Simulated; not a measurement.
# GaP (F-43m): how far a G0W0 gap depends on its settings, part 2 of 2

unnamed code, plane waves.

## 5. From HSE06, 60 empty bands, 80 eV

Input file input.yaml:

```yaml
crystal:
  lattice:
    - [0.0, 2.7253992957, 2.7253992957]
    - [2.7253992957, 0.0, 2.7253992957]
    - [2.7253992957, 2.7253992957, 0.0]
  atoms:
    - { symbol: Ga, position: [0.0, 0.0, 0.0] }
    - { symbol: P, position: [0.25, 0.25, 0.25] }
kpoints:
  mp_grid: { grid: [4, 4, 4] }
hamiltonian:
  xc: hse06
scf:
  occupations: { method: fixed }
gw:
  n_empty_bands: 60
  ecut_chi: 80
  qp_bands: [v1, c1]
  qp_kpoints: band_edges
  screening: { model: contour_deformation }
```

Run with:

```console
$ dft run input.yaml --threads 4 --pin off --max-ram 3686MiB --backend cpu --events-out ev --progress --plain --runs-dir out
```

What it wrote:

```text
Warning: RAYON_NUM_THREADS=4 ignored (pool sized by the plan → 4); use --threads N
Engine: dft, aarch64-unknown-linux-gnu
Pseudopotentials: kind: paw
Pseudopotential: Ga, paw, valence charge 13, recommended cutoff 420 eV (normal), Ga.paw
Pseudopotential: P, paw, valence charge 5, recommended cutoff 420 eV (normal), P.paw
Functional definition: HSE06
  parameter a = 0.25
  parameter omega = 0.11/bohr
  exchange = pbe_x - a*pbe_x_sr(omega) + a*exact_x_sr(omega)
  correlation = pbe_c
davidson cushion auto → on  (no smearing: the cushion is to keep the highest requested band from converging to the state above it; pin scf.eigensolver.cushion to override)
Crystal: 2 atoms, lattice volume = 40.487 Å³
Basis set: ecut = 420 eV, 749 PW (Γ)
Bands: 13, of which v1, the nominal top of the filled ones, is band 9 counted from 1 (8 counted from 0)
Symmetry: 24 space group operations
Space group: F-43m (ITA 216), of the structure as read, at distance tolerance 3.4e-5 Å
k-points: 8 of 64 (time reversal used)
Non-local potential: Ga, projectors of the file, l = 0: 2, l = 1: 2, l = 2: 3, l = 3: 1
Non-local potential: P, projectors of the file, l = 0: 2, l = 1: 2, l = 2: 2
PAW form: soft (Blöchl's): semilocal exchange-correlation on the pseudo side does not see the compensation charge
PAW frozen core: Ga, regenerated for the run's functional, and the local potential with it (the file was generated under x = pbe(κ = 0.804, μ = 0.2195149727645171), c = pbe(β = 0.06672455060314922))
PAW frozen core: P, regenerated for the run's functional, and the local potential with it (the file was generated under x = pbe(κ = 0.804, μ = 0.2195149727645171), c = pbe(β = 0.06672455060314922))
PAW one-centre angular grid: Ga, 590 points (default); XC on 64 Gauss nodes
PAW one-centre angular grid: P, 110 points (default); XC on 64 Gauss nodes
Initial density: superposition of atomic densities (neutral atoms: chi_scale 0, normalization atom), corrected by the library's trained network
Initial wavefunctions: pseudopotential atomic-orbital guess
Functional: x = pbe(κ = 0.804, μ = 0.2195149727645171), c = pbe(β = 0.06672455060314922), warm-up for x = pbe(κ = 0.804, μ = 0.2195149727645171) + 0.25 (exact − pbe) at short range (hse, ω = 0.20786987370883472 Å⁻¹), c = pbe(β = 0.06672455060314922); HSE06 as pw.x's `hse` composes it (authors' and Libxc's form: `xc: wpbeh`)
SCF iter   1: F=—  HF=-4539.406204 eV  |F-HF|=—  |Δ(HF+E_count)|=         —  Δρ=1.17e-3  dr2=2.97e-4  ethr=1.77e-3  ⟨swp⟩=6.5  Hψ=474  notcnv=0
preconditioner: auto → none  [insulator: Δε(μ)=1.635 eV  Ē_g=15.453 eV  n_scr=14 (ndim 8)  ℏωp=24.8 eV  f_vac=0.011]
SCF iter   2: F=-4539.406531 eV  HF=-4539.406494 eV  |F-HF|=3.72e-5  |Δ(HF+E_count)|=   2.90e-4  Δρ=4.55e-4  dr2=3.75e-5  ethr=1.65e-6  ⟨swp⟩=5.1  Hψ=426  notcnv=0  defer=1
SCF 1 stopped early in 2 iterations: F = -4539.406531 eV  dr2 = 3.75e-5
Initial density: handed on by an earlier stage of this run
Initial wavefunctions: those handed on with the density
Functional: x = pbe(κ = 0.804, μ = 0.2195149727645171) + 0.25 (exact − pbe) at short range (hse, ω = 0.20786987370883472 Å⁻¹), c = pbe(β = 0.06672455060314922); HSE06 as pw.x's `hse` composes it (authors' and Libxc's form: `xc: wpbeh`)
Exchange kernel: α = 0.2500, screened, ω = 0.2079 Å⁻¹, Wigner–Seitz truncation, v(0) = 1021.1180 eV·Å³, q-mesh 4×4×4, nearest image of the exchange supercell L = 15.42 Å, pair-density grid 15×15×15, without the augmentation charges, whose exchange is taken in its separable form by FFT convolution over the k-point mesh (sized by the pseudopotential files, 24×24×24 at the most), smooth part of the exact exchange by density-matrix convolution
Frozen-core exchange: fock
SCF iter   1: F=—  HF=-4540.494578 eV  |F-HF|=—  |Δ(HF+E_count)|=         —  Δρ=1.32e-2  dr2=2.82e-2  ethr=2.08e-6  ⟨swp⟩=6.2  Hψ=558  notcnv=0
preconditioner: auto → none  [insulator: Δε(μ)=2.288 eV  Ē_g=18.252 eV  n_scr=14 (ndim 8)  ℏωp=24.8 eV  f_vac=0.013]
SCF iter   2: F=—  HF=-4540.480778 eV  |F-HF|=—  |Δ(HF+E_count)|=   1.38e-2  Δρ=2.70e-3  dr2=2.47e-3  ethr=2.08e-6  ⟨swp⟩=4.0  Hψ=445  notcnv=0
SCF iter   3: F=—  HF=-4540.486919 eV  |F-HF|=—  |Δ(HF+E_count)|=   6.14e-3  Δρ=3.23e-3  dr2=1.51e-3  ethr=2.08e-6  ⟨swp⟩=4.0  Hψ=403  notcnv=0
SCF iter   4: F=—  HF=-4540.486763 eV  |F-HF|=—  |Δ(HF+E_count)|=   1.56e-4  Δρ=1.17e-3  dr2=2.71e-4  ethr=2.08e-6  ⟨swp⟩=3.0  Hψ=280  notcnv=0
iter 5 solved again at ethr=2.23e-8 eV; its pass at ethr=9.85e-7 eV (dr2=4.02e-6 eV) is discarded
SCF iter   5: F=—  HF=-4540.486770 eV  |F-HF|=—  |Δ(HF+E_count)|=   7.21e-6  Δρ=1.01e-4  dr2=1.24e-5  ethr=2.23e-8  ⟨swp⟩=2.5  Hψ=498  notcnv=0
SCF iter   6: F=—  HF=-4540.486944 eV  |F-HF|=—  |Δ(HF+E_count)|=   1.73e-4  Δρ=2.13e-4  dr2=8.27e-6  ethr=2.09e-8  ⟨swp⟩=4.1  Hψ=432  notcnv=0
SCF iter   7: F=-4540.486936 eV  HF=-4540.486936 eV  |F-HF|=5.67e-10  |Δ(HF+E_count)|=   7.36e-6  Δρ=1.02e-5  dr2=6.32e-8  ethr=2.09e-8  ⟨swp⟩=4.0  Hψ=378  notcnv=0
SCF 2 converged in 7 iterations: F = -4540.486936 eV  dr2 = 6.32e-8
hybrid outer 1: dexx = +7.675e-3 eV, tail = 2.18e-5 eV
Exchange kernel: α = 0.2500, screened, ω = 0.2079 Å⁻¹, Wigner–Seitz truncation, v(0) = 1021.1180 eV·Å³, q-mesh 4×4×4, nearest image of the exchange supercell L = 15.42 Å, pair-density grid 15×15×15, without the augmentation charges, whose exchange is taken in its separable form by FFT convolution over the k-point mesh (sized by the pseudopotential files, 24×24×24 at the most), smooth part of the exact exchange by density-matrix convolution
Frozen-core exchange: fock
SCF iter   1: F=—  HF=-4540.486789 eV  |F-HF|=—  |Δ(HF+E_count)|=         —  Δρ=5.50e-5  dr2=1.78e-6  ethr=6.05e-7  ⟨swp⟩=3.0  Hψ=258  notcnv=0
preconditioner: auto → none  [insulator: Δε(μ)=2.304 eV  Ē_g=18.061 eV  n_scr=14 (ndim 8)  ℏωp=24.8 eV  f_vac=0.013]
iter 2 solved again at ethr=3.86e-10 eV; its pass at ethr=9.43e-9 eV (dr2=6.94e-8 eV) is discarded
SCF iter   2: F=—  HF=-4540.486789 eV  |F-HF|=—  |Δ(HF+E_count)|=   2.52e-7  Δρ=1.73e-5  dr2=1.55e-7  ethr=3.86e-10  ⟨swp⟩=2.4  Hψ=592  notcnv=0
SCF iter   3: F=-4540.486789 eV  HF=-4540.486789 eV  |F-HF|=3.71e-8  |Δ(HF+E_count)|=   4.86e-7  Δρ=1.03e-5  dr2=5.07e-8  ethr=3.84e-10  ⟨swp⟩=4.1  Hψ=356  notcnv=0
SCF 3 converged in 3 iterations: F = -4540.486789 eV  dr2 = 5.07e-8
hybrid outer 2: dexx = +5.751e-7 eV, tail = 1.68e-7 eV, Δε = 2.61e-3 eV (about 2.64e-4 eV left of the loop's levels)
NSCF: frozen V_eff on 8 k-points
Exchange-term sweep: 0 of 8 (spin, k) points
Exchange-term sweep: 1 of 8 (spin, k) points
Exchange-term sweep: 2 of 8 (spin, k) points
Exchange-term sweep: 3 of 8 (spin, k) points
Exchange-term sweep: 4 of 8 (spin, k) points
Exchange-term sweep: 5 of 8 (spin, k) points
Exchange-term sweep: 6 of 8 (spin, k) points
Exchange-term sweep: 7 of 8 (spin, k) points
Exchange-term sweep: 8 of 8 (spin, k) points
G₀W₀ screening: q 1/8
G₀W₀ screening: q 2/8 (q-point 5)
G₀W₀ screening: q 3/8 (q-point 6)
G₀W₀ screening: q 4/8 (q-point 2)
G₀W₀ screening: q 5/8 (q-point 4)
G₀W₀ screening: q 6/8 (q-point 8)
G₀W₀ screening: q 7/8 (q-point 3)
G₀W₀ screening: q 8/8 (q-point 7)
G₀W₀ self-energy: k 1/5
G₀W₀ self-energy: k 2/5
G₀W₀ self-energy: k 3/5
G₀W₀ self-energy: k 4/5
G₀W₀ self-energy: k 5/5
NSCF: frozen V_eff on 1 k-points
hybrid SCF converged: 2 outer / 10 inner (+2 warm-up), last move |dexx| = 5.75e-7 eV, tail = 1.68e-7 eV
Stability not checked: this state was not tested for a lower state beside it, because the functional holds exact exchange (a hybrid, or Hartree-Fock), whose exchange loop this test does not read (fock_operator; see scf.lower_state_search)
Free energy (F): -4540.486789 eV
Frozen-core exchange: fock
Harris-Foulkes:  -4540.486789 eV  (|F-HF|=3.71e-8)
Internal energy: -4540.486789 eV  (E = F + TS)
E sigma→0 (E₀):  -4540.486789 eV
Fermi energy:    6.663807 eV
--- Per-component energies (eV) ---
  E_band       = -95.351153
  E_kinetic    = 185.749761
  E_local      = -2204.705095  (includes V_loc(G=0)·N_el)
  E_nonlocal   = 460.179201
  E_hartree    = 1023.091934
  E_xc         = -105.684031
  E_vxc        = -95.882687  (∫ρ·V_xc dr)
  E_exx        = -56.320701  (= α·E_x^exact, valence–valence)
  E_paw        = -2530.261308  (= ΣΔE_a)
  E_vpaw       = -374.232789  (= ΣTr[D̂ρ^β])
  E_aug_tail   = -0.000107  (compensation charges beyond the density's cutoff)
  E_ewald      = -1312.573038
  E_core_change = 0.036594  (= ΣΔE_core)
  E_smearing   = -0.000000  (= −TS)
  E_closure    = 0.000000  (closes the sum)
  Σ components = -4540.486789   (vs F -4540.486789, Δ=9.09e-13)
--- Band table (eV; the first three rows and the last of 8) ---
  k-point 0: bands = ["-10.4605", "-10.4605", "-10.4605", "-10.3593", "-10.3593", "-7.0939", "6.6638", "6.6638", "6.6638", "9.5050", "11.4375"]
  k-point 1: bands = ["-10.4886", "-10.4470", "-10.4470", "-10.3585", "-10.3585", "-6.2605", "2.5105", "5.9553", "5.9553", "9.7285", "12.3449"]
  k-point 2: bands = ["-10.5155", "-10.4370", "-10.4370", "-10.3539", "-10.3539", "-4.8648", "-0.5588", "5.4514", "5.4514", "9.2019", "12.2799"]
  k-point 7: bands = ["-10.5318", "-10.4256", "-10.4046", "-10.3738", "-10.3517", "-3.7899", "-0.4121", "2.7818", "2.9818", "12.1778", "12.6513"]
  guard bands above this table: 2 of the run's 13 bands. The solve was not asked for them (output.publish_guard_bands: true or output.eigenvalues: true publishes all)
--- G₀W₀: contour deformation, 6 samples at zero and on the imaginary axis and 2 off it, 64 q-points, 60 empty bands' worth ---
  eigenvalues of the whole cell's RPA ε∞ on this k-mesh (on a slab, of 1 + 4πα/V) = 11.2628, 11.2628, 11.2628; static W/v taken at q = 0 is 0.088788
  gw.qp_kpoints: band_edges: 5 of 8 stored k-points solved, in 1 pass; an edge of the gap read off the rows below is read off those points alone
    valence top: of the k-points left out ik 5 came nearest to being solved in a further pass, in band 9 (counted from 1, as in the quasiparticle table): it holds the edge there only if its correction is more favourable than any solved in that band by at least 1.294 eV; those differ by 0.016 eV
    conduction bottom: of the k-points left out ik 4 came nearest to being solved in a further pass, in band 10 (counted from 1, as in the quasiparticle table): it holds the edge there only if its correction is more favourable than any solved in that band by at least 0.931 eV; those differ by 0.326 eV
    ik  band        ε_KS         Σx   Σc(E_QP)       V_xc       Z   E_QP_lin       E_QP  E_QP is
     0     9      6.6638   -17.2751     1.6038   -15.6570  0.7911     6.6495     6.6495  root
     0    10      9.5050   -10.0217    -4.0661   -14.3696  0.7990     9.7875     9.7868  root
     1     9      5.9553   -16.8302     1.7250   -15.0870  0.7884     5.9372     5.9372  root
     1    10      9.7285    -8.6422    -3.9486   -12.8037  0.8019     9.9418     9.9414  root
     2     9      5.4514   -16.7247     1.8800   -14.8286  0.7852     5.4352     5.4352  root
     2    10      9.2019    -8.8075    -3.8225   -12.8365  0.8045     9.4088     9.4084  root
     3     9      4.8491   -16.2932     1.9598   -14.3035  0.7820     4.8193     4.8193  root
     3    10      9.6165    -7.0887    -3.7903   -10.9733  0.8072     9.7109     9.7108  root
     6     9      3.7399   -16.1097     2.3056   -13.7856  0.7708     3.7214     3.7214  root
     6    10      8.9683    -6.4534    -3.6709   -10.0795  0.8131     8.9235     8.9235  root
```

Wall time 18 s (4 threads of Arm Neoverse N1, shared host); peak memory 0.57 GiB.

On its 4×4×4 mesh the gap goes from 2.30 eV (HSE06) to 2.27 eV, a shift of -0.03 eV, with 60 empty bands and a screening cutoff of 80 eV. The renormalisation factors Z of the two edge bands lie between 0.77 and 0.81.

## 6. All runs side by side

What follows sums up all 2 parts.

| start | potentials | frequencies | empty bands | cutoff (eV) | mesh | Kohn-Sham gap (eV) | G0W0 gap (eV) |
| --- | --- | --- | --- | --- | --- | --- | --- |
| LDA | PAW | pole | 60 | 80 | 4×4×4 | 1.46 | 1.91 |
| PBE | PAW | full | 25 | 100 | 4×4×4 | 1.63 | 1.96 |
| HSE06 | PAW | full | 60 | 80 | 4×4×4 | 2.30 | 2.27 |

Gaps are those on each run's own mesh. Runs that failed or were set aside have no row.

Over the runs in the table the G0W0 gap on the mesh spans 1.91 to 2.27 eV, and the shift from the starting levels -0.03 to +0.45 eV; where more than one setting differs between two runs, no single one explains their difference. The G0W0 figures hold for the stated bands, cutoff and mesh and aren't extrapolated.
